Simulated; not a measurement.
# PtS2 monolayer (1T): modes against uniaxial strain along the armchair direction, normal to a, with the width clamped

Wanted: the shifts of the zone-centre modes of PtS2 monolayer (1T) with strain.

Calculated with an electronic-structure code; DFT PBEsol, scalar-relativistic, plane waves, PAW; PAW set soft_1.

This is a report of a sequence of runs, with most program output left out.

## 1. Set-up

The cell holds 3 atoms: 1 Pt and 2 S. Cell: a = 3.520 Å, b = 3.520 Å, c = 29.504 Å, α = 90.0°, β = 90.0°, γ = 120.0°. Vacuum lies along c. The height across the vacuum is the one that the program set for its solve, not the one typed.

## 2. A rough relaxation first

The start is far from rest, so a relaxation with loose tolerances brings it close first. The program lengthens the typed cell of 20.0 Å along the normal to 29.5 Å, as its cut-off of the electrostatics needs, and moves no atom.

File input.yaml:

```yaml
crystal:
  lattice:
    - [3.52, 0.0, 0.0]
    - [-1.76, 3.04841, 0.0]
    - [0.0, 0.0, 20.0]
  atoms:
    - { symbol: Pt, position: [0.0, 0.0, 0.5] }
    - { symbol: S, position: [0.333333, 0.666667, 0.5713] }
    - { symbol: S, position: [0.666667, 0.333333, 0.4287] }
  periodic: [true, true, false]
kpoints:
  mp_grid: { grid: [6, 6, 1] }
hamiltonian:
  xc: pbesol
  pseudopotentials: { kind: paw, paw: { folder: soft_1 }, xc_functional: pbe }
scf:
  occupations: { method: gaussian, width: 0.1 }
output:
  forces: true
  stress: true
  eigenvalues: true
relax:
  adjacent_minimum: "off"
  f_tol: 0.05
  max_steps: 80
  cell: { stress_2d_tol: 0.02 }
```

On the command line:

```sh
$ dft run input.yaml --threads 4 --pin off --max-ram 16384MiB --backend cpu --events-out ev --progress --plain --runs-dir out
```

Wall time 4.8 s (4 threads of Arm Neoverse V2, shared host); peak memory 0.53 GiB.

The steps of the relaxation:

| step | energy less that of the first step (eV) | largest force component (eV/Å) | volume (Å³) |
| --- | --- | --- | --- |
| 1 | 0.0000 | 2.2322 | 316.59 |
| 2 | -0.4765 | 0.0099 | 315.10 |
| 3 | -0.4801 | 0.0141 | 318.84 |
| 4 | -0.4802 | 0.0030 | 319.59 |
| 5* | -0.4803 | 0.0029 | 319.59 |

Relaxation steps marked * repeat the geometry before them on a plane-wave basis chosen anew for their cell, so energy and pressure can jump there.

The run keeps the 12 symmetry operations that it works with, so distortions that break them were not tested.

| cell as run | before | after | change |
| --- | --- | --- | --- |
| a (Å) | 3.520 | 3.537 | +0.5 % |
| b (Å) | 3.520 | 3.537 | +0.5 % |

The atoms that moved most (Å, along periodic axes as changes of fractional coordinates times the final cell, across vacuum about the mean position):

| atom | dx | dy | dz | length |
| --- | --- | --- | --- | --- |
| S2 | 0.000 | 0.000 | -0.211 | 0.211 |
| S3 | 0.000 | 0.000 | 0.211 | 0.211 |

The relaxed structure:

```xyz
3
Lattice="3.5366 0.0000 0.0000 -1.7683 3.0628 0.0000 0.0000 0.0000 29.5040" Properties=species:S:1:pos:R:3
Pt    0.0000    0.0000   10.0000
S     0.0000    2.0419   11.2154
S     1.7683    1.0209    8.7846
```

A gap read on the k-mesh alone can miss the band edges.

Numbers from this step:

```
gap on the k-mesh : 2.063 eV
area per atom     : 3.611 Å²
```

The relaxation ends with a largest force component of 0.0029 eV/Å.

## 3. Relaxation

The cell and atoms are relaxed, since residual forces and stress would shift the frequencies.

File input.yaml:

```yaml
crystal:
  lattice:
    - [3.53664299, 0.0, 0.0]
    - [-1.768321495, 3.0628226735, 0.0]
    - [0.0, 0.0, 29.504]
  atoms:
    - { symbol: Pt, position: [0.0, 0.0, 0.3389370933] }
    - { symbol: S, position: [0.3333333333, 0.6666666667, 0.3801328872] }
    - { symbol: S, position: [0.6666666667, 0.3333333333, 0.2977412993] }
  periodic: [true, true, false]
kpoints:
  mp_grid: { grid: [9, 9, 1] }
hamiltonian:
  xc: pbesol
  pseudopotentials: { kind: paw, paw: { folder: soft_1 }, xc_functional: pbe }
scf:
  occupations: { method: gaussian, width: 0.02 }
output:
  forces: true
  stress: true
  eigenvalues: true
  write_density: true
  write_potential: true
  elf: true
  volumetric_format: npy
relax:
  adjacent_minimum: "off"
  f_tol: 0.005
  max_steps: 80
  cell: { stress_2d_tol: 0.02 }
```

Run time: 5 s. Hardware: 4 threads; peak memory 0.59 GiB; 18 s of CPU time.

Little changed from the start: no atom moved by 0.005 Å and no cell edge by 0.1 %.

This step gave:

| Property | Result |
| --- | --- |
| gap on the k-mesh | 1.822 eV |
| area per atom | 3.609 Å² |

Valence density in the ac plane at fractional y = 0.000, with atoms of Pt within 0.2 Å of it. It is the smooth field of the valence electrons, not physical close to the nuclei.

Values in units of 1e0 e/Å³, 24 rows by 14 columns, each cell a mean:
```
0.0 0.0 0.0 0.0 0.0 0.0 0.0 0.0 0.0 0.0 0.0 0.0 0.0 0.0
0.0 0.0 0.0 0.0 0.0 0.0 0.0 0.0 0.0 0.0 0.0 0.0 0.0 0.0
0.0 0.0 0.0 0.0 0.0 0.0 0.0 0.0 0.0 0.0 0.0 0.0 0.0 0.0
0.0 0.0 0.0 0.0 0.0 0.0 0.0 0.0 0.0 0.0 0.0 0.0 0.0 0.0
0.0 0.0 0.0 0.0 0.0 0.0 0.0 0.0 0.0 0.0 0.0 0.0 0.0 0.0
0.0 0.0 0.0 0.0 0.0 0.0 0.0 0.0 0.0 0.0 0.0 0.0 0.0 0.0
0.0 0.0 0.0 0.0 0.0 0.0 0.0 0.0 0.0 0.0 0.0 0.0 0.0 0.0
0.0 0.0 0.0 0.0 0.0 0.0 0.0 0.0 0.0 0.0 0.0 0.0 0.0 0.0
0.0 0.0 0.0 0.0 0.0 0.0 0.0 0.0 0.0 0.0 0.0 0.0 0.0 0.0
0.0 0.0 0.0 0.0 0.0 0.0 0.0 0.0 0.0 0.0 0.0 0.0 0.0 0.0
0.0 0.0 0.0 0.0 0.0 0.0 0.0 0.0 0.0 0.0 0.0 0.0 0.0 0.0
0.0 0.0 0.0 0.0 0.0 0.0 0.0 0.0 0.0 0.0 0.0 0.0 0.0 0.0
0.0 0.0 0.0 0.0 0.0 0.0 0.0 0.0 0.0 0.0 0.0 0.0 0.0 0.0
0.0 0.0 0.0 0.0 0.0 0.0 0.0 0.0 0.0 0.0 0.0 0.0 0.0 0.0
0.2 0.2 0.2 0.2 0.2 0.2 0.3 0.3 0.3 0.2 0.2 0.2 0.2 0.2
7.8 6.5 4.0 1.6 0.6 0.4 0.3 0.3 0.3 0.4 0.7 2.1 4.5 6.9
3.2 2.6 1.5 0.7 0.4 0.4 0.3 0.3 0.3 0.4 0.4 0.8 1.7 2.7
0.0 0.0 0.0 0.1 0.1 0.1 0.1 0.1 0.1 0.1 0.1 0.1 0.0 0.0
0.0 0.0 0.0 0.0 0.0 0.0 0.0 0.0 0.0 0.0 0.0 0.0 0.0 0.0
0.0 0.0 0.0 0.0 0.0 0.0 0.0 0.0 0.0 0.0 0.0 0.0 0.0 0.0
0.0 0.0 0.0 0.0 0.0 0.0 0.0 0.0 0.0 0.0 0.0 0.0 0.0 0.0
0.0 0.0 0.0 0.0 0.0 0.0 0.0 0.0 0.0 0.0 0.0 0.0 0.0 0.0
0.0 0.0 0.0 0.0 0.0 0.0 0.0 0.0 0.0 0.0 0.0 0.0 0.0 0.0
0.0 0.0 0.0 0.0 0.0 0.0 0.0 0.0 0.0 0.0 0.0 0.0 0.0 0.0
```
Columns run along a (3.5 Å), rows up along c (29.5 Å). Atoms in or near the plane, at fractional coordinates: Pt at (0.00, 0.34).

ELF in the ac plane at fractional y = 0.000, with atoms of Pt within 0.2 Å of it. It is the smooth field of the valence electrons, not physical close to the nuclei.

Ten even steps from '0' (0.00) to '9' (0.68), each cell a mean:
```
00000000000000
00000000000000
00000000000000
00000000000000
00000000000000
00000000000000
00000000000000
00000000000000
00000000000000
00000000000000
00000000000000
00000000000000
00000000000000
00001345431000
22236899985322
88754444444678
66545777765456
00124789863110
00000111100000
00000000000000
00000000000000
00000000000000
00000000000000
00000000000000
```
Columns run along a (3.5 Å), rows up along c (29.5 Å). Atoms in or near the plane, at fractional coordinates: Pt at (0.00, 0.34).

Electrostatic potential energy in the ac plane at fractional y = 0.000, with atoms of Pt within 0.2 Å of it. With pseudopotentials it is smooth inside the atoms' cores, unlike the true potential.

Values in eV, 24 rows by 14 columns, each cell a mean:
```
  0   0   0   0   0   0   0   0   0   0   0   0   0   0
  0   0   0   0   0   0   0   0   0   0   0   0   0   0
  0   0   0   0   0   0   0   0   0   0   0   0   0   0
  0   0   0   0   0   0   0   0   0   0   0   0   0   0
  0   0   0   0   0   0   0   0   0   0   0   0   0   0
  0   0   0   0   0   0   0   0   0   0   0   0   0   0
  0   0   0   0   0   0   0   0   0   0   0   0   0   0
  0   0   0   0   0   0   0   0   0   0   0   0   0   0
  0   0   0   0   0   0   0   0   0   0   0   0   0   0
  0   0   0   0   0   0   0   0   0   0   0   0   0   0
  0   0   0   0   0   0   0   0   0   0   0   0   0   0
  0   0   0   0   0   0   0   0   0   0   0   0   0   0
  0   0   0   0   0   0   0   0   0   0   0   0   0   0
  0   0   0   0   0   0  -1  -1  -1   0   0   0   0   0
 -4  -4  -3  -3  -4  -5  -6  -7  -6  -5  -3  -3  -4  -4
-18 -18 -17 -16 -12  -7  -5  -5  -5  -7 -13 -16 -17 -18
-14 -13 -12 -11  -8  -7  -7  -7  -7  -7  -8 -11 -13 -13
 -1  -1  -1  -1  -2  -2  -3  -3  -3  -2  -2  -1  -1  -1
  0   0   0   0   0   0   0   0   0   0   0   0   0   0
  0   0   0   0   0   0   0   0   0   0   0   0   0   0
  0   0   0   0   0   0   0   0   0   0   0   0   0   0
  0   0   0   0   0   0   0   0   0   0   0   0   0   0
  0   0   0   0   0   0   0   0   0   0   0   0   0   0
  0   0   0   0   0   0   0   0   0   0   0   0   0   0
```
Columns run along a (3.5 Å; values clipped at the 3rd and 97th percentile), rows up along c (29.5 Å). Atoms in or near the plane, at fractional coordinates: Pt at (0.00, 0.34).

## 4. Tight relaxation

Phonons need small forces and stress, so the relaxation is finished with tight tolerances on 9×9×1 k points.

input.yaml, the sections that differ from step 3:

```yaml
crystal:
  lattice:
    - [3.5357715393, 0.0, 0.0]
    - [-1.7678857697, 3.062067975, 0.0]
    - [0.0, 0.0, 29.504]
  atoms:
    - { symbol: Pt, position: [0.0, 0.0, 0.3389370933] }
    - { symbol: S, position: [0.3333333333, 0.6666666667, 0.3801902729] }
    - { symbol: S, position: [0.6666666667, 0.3333333333, 0.2976839136] }
  periodic: [true, true, false]
scf:
  occupations: { method: fixed }
output:
  forces: true
  stress: true
  eigenvalues: true
relax:
  adjacent_minimum: "off"
  f_tol: 0.001
  max_steps: 60
  cell: { stress_2d_tol: 0.002 }
# kpoints, hamiltonian: as in step 3
```

The job ended after 5.8 s (4 threads; peak memory 0.58 GiB; 21 s of CPU time).

Little changed from the start: no atom moved by 0.005 Å and no cell edge by 0.1 %.

The largest force component left is 0.0096 meV/Å, within the tolerances set.

## 5. Modes at rest

Phonons follow from the second derivative of the energy, found here by linear response.

The modes at rest are the reference of the series.

input.yaml, the sections that differ from step 4:

```yaml
crystal:
  lattice:
    - [3.5358486852, 0.0, 0.0]
    - [-1.7679243426, 3.0621347853, 0.0]
    - [0.0, 0.0, 29.504]
  atoms:
    - { symbol: Pt, position: [0.0, 0.0, 0.3389370933] }
    - { symbol: S, position: [0.3333333333, 0.6666666667, 0.3801783493] }
    - { symbol: S, position: [0.6666666667, 0.3333333333, 0.2976958373] }
  periodic: [true, true, false]
output:
  eigenvalues: true
phonons:
  method: dfpt
# kpoints, hamiltonian, scf: as in step 4
# relax: removed
```

Run time: 28 s. Hardware: 4 threads; peak memory 0.94 GiB.

Numbers from this step:

- sum-rule residual before enforcement: 2.78e-4 eV/Å²
- point group: -3m
- highest optical mode at the zone centre (no LO-TO term): 335.2 cm⁻¹
- lowest optical zone-centre mode: 300.0 cm⁻¹

Without the LO-TO term. Patterns of degenerate modes are one choice out of their space. The modes at Γ (shares of kinetic energy by element, %):

| mode | frequency (cm⁻¹) | symmetry | Pt % | S % |
| --- | --- | --- | --- | --- |
| 1 | 0.0 | acoustic | 75 | 25 |
| 2 | 0.0 | acoustic | 75 | 25 |
| 3 | 0.0 | acoustic | 75 | 25 |
| 4 | 300.0 | Eg | 0 | 100 |
| 5 | 300.0 | Eg | 0 | 100 |
| 6 | 320.2 | Eu | 25 | 75 |
| 7 | 320.2 | Eu | 25 | 75 |
| 8 | 325.8 | A2u | 25 | 75 |
| 9 | 335.2 | A1g | 0 | 100 |

Displacements in mode 4 (300.0 cm⁻¹), the largest set to 1:
```
Pt1  0.00  0.00  0.00
S2  -0.54  1.00  0.00
S3   0.54 -1.00  0.00
```

Displacements in mode 9 (335.2 cm⁻¹), the largest set to 1:
```
Pt1  0.00  0.00  0.00
S2   0.00  0.00  1.00
S3   0.00  0.00 -1.00
```

Before it was imposed, the acoustic sum rule was missed by 2.8e-4 eV/Å². Small misses are needed for a sound result but don't prove that mesh and cutoff are converged. The lowest optical mode is real, 300 cm⁻¹.

## 6. Relaxation of a member: uniaxial strain of +5 % along the armchair direction, normal to a, with the width clamped

The cell takes a uniaxial strain of +5 % along the armchair direction, normal to a, with the width clamped. The cell is held, and the atoms relax in it.

input.yaml, the sections that differ from step 5:

```yaml
crystal:
  lattice:
    - [3.5358486852, 0.0, 0.0]
    - [-1.7679243426, 3.2152415247, 0.0]
    - [0.0, 0.0, 29.504]
  atoms:
    - { symbol: Pt, position: [0.0, 0.0, 0.3389370933] }
    - { symbol: S, position: [0.3297614267, 0.6595228535, 0.3788203088] }
    - { symbol: S, position: [0.6702385733, 0.3404771465, 0.2990538778] }
  periodic: [true, true, false]
output:
  forces: true
  stress: true
  eigenvalues: true
relax:
  adjacent_minimum: "off"
  f_tol: 0.001
  max_steps: 60
# kpoints, hamiltonian, scf: as in step 5
# phonons: removed
```

Run time: 10 s. Hardware: 4 threads; peak memory 0.63 GiB.

Step by step:

| step | energy less that of the first step (eV) | largest force component (eV/Å) |
| --- | --- | --- |
| 1 | 0.0000 | 0.1159 |
| 2 | -0.0011 | 0.0422 |
| 3 | -0.0013 | 0.0055 |
| 4 | -0.0013 | 0.0007 |

The run keeps the 4 symmetry operations that it works with, so distortions that break them were not tested.

The atoms that moved most (Å):

| atom | dx | dy | dz | length |
| --- | --- | --- | --- | --- |
| S2 | 0.000 | -0.004 | -0.010 | 0.010 |
| S3 | 0.000 | 0.004 | 0.010 | 0.010 |

Final coordinates:

```xyz
3
Lattice="3.5358 0.0000 0.0000 -1.7679 3.2152 0.0000 0.0000 0.0000 29.5040" Properties=species:S:1:pos:R:3
Pt    0.0000    0.0000   10.0000
S     0.0000    2.1163   11.1671
S     1.7679    1.0989    8.8329
```

This step gave:

| Item | Value |
| --- | --- |
| gap on the k-mesh | 1.555 eV |
| area per atom | 3.79 Å² |

The largest force component left is 0.71 meV/Å.

## 7. Modes of this member: uniaxial strain of +5 % along the armchair direction, normal to a, with the width clamped

The zone-centre modes follow for uniaxial strain of +5 % along the armchair direction, normal to a, with the width clamped.

input.yaml, the sections that differ from step 6:

```yaml
crystal:
  lattice:
    - [3.5358486852, 0.0, 0.0]
    - [-1.7679243426, 3.2152415247, 0.0]
    - [0.0, 0.0, 29.504]
  atoms:
    - { symbol: Pt, position: [0.0, 0.0, 0.3389370933] }
    - { symbol: S, position: [0.3291107958, 0.6582215917, 0.3784942152] }
    - { symbol: S, position: [0.6708892042, 0.3417784083, 0.2993799714] }
  periodic: [true, true, false]
output:
  eigenvalues: true
phonons:
  method: dfpt
# kpoints, hamiltonian, scf: as in step 6
# relax: removed
```

It took 47 s on 4 threads; peak memory 1.1 GiB; 2.9 min of CPU time.

Numbers from this step:

* sum-rule residual before enforcement: 9.47e-5 eV/Å²
* point group: 2/m
* highest optical mode at the zone centre (no LO-TO term): 323.1 cm⁻¹
* lowest optical zone-centre mode: 285.7 cm⁻¹

Without the LO-TO term. Patterns of degenerate modes are one choice out of their space. The modes at Γ (shares of kinetic energy by element, %):

| mode | frequency (cm⁻¹) | symmetry | Pt % | S % |
| --- | --- | --- | --- | --- |
| 1 | 0.0 | acoustic | 75 | 25 |
| 2 | 0.0 | acoustic | 75 | 25 |
| 3 | 0.0 | acoustic | 75 | 25 |
| 4 | 285.7 | Ag | 0 | 100 |
| 5 | 288.9 | Bu | 25 | 75 |
| 6 | 300.0 | Bg | 0 | 100 |
| 7 | 308.4 | Au | 25 | 75 |
| 8 | 322.8 | Bu | 25 | 75 |
| 9 | 323.1 | Ag | 0 | 100 |

The lowest optical mode is real, 286 cm⁻¹, and the highest lies at 323.1 cm⁻¹.

Between step 5 and this run (strain 5 %) the value for the highest optical mode at the zone centre (no LO-TO term) moves from 335 cm⁻¹ to 323 cm⁻¹ (-4 %).

## 8. Relaxation of a member: uniaxial strain of -3 % along the armchair direction, normal to a, with the width clamped

The cell takes a uniaxial strain of -3 % along the armchair direction, normal to a, with the width clamped. The cell is held, and the atoms relax in it.

input.yaml, the sections that differ from step 7:

```yaml
crystal:
  lattice:
    - [3.5358486852, 0.0, 0.0]
    - [-1.7679243426, 2.9702707416, 0.0]
    - [0.0, 0.0, 29.504]
  atoms:
    - { symbol: Pt, position: [0.0, 0.0, 0.3389370933] }
    - { symbol: S, position: [0.3356616208, 0.6713232417, 0.3808917533] }
    - { symbol: S, position: [0.6643383792, 0.3286767583, 0.2969824333] }
  periodic: [true, true, false]
output:
  forces: true
  stress: true
  eigenvalues: true
relax:
  adjacent_minimum: "off"
  f_tol: 0.001
  max_steps: 60
# kpoints, hamiltonian, scf: as in step 7
# phonons: removed
```

Run time: 9.8 s. Hardware: 4 threads; peak memory 0.61 GiB.

[end of part 1 of 2]

[Logs are printed without paths, hosts, clocks, repeated set-up lines and the standing remarks that a program may print on its own settings, such as how far it seeks lower states.]

[Hosts, paths, dates, database ids (printed as entryN), source tags and the programs' standing remarks are cut or masked in the printed files.]
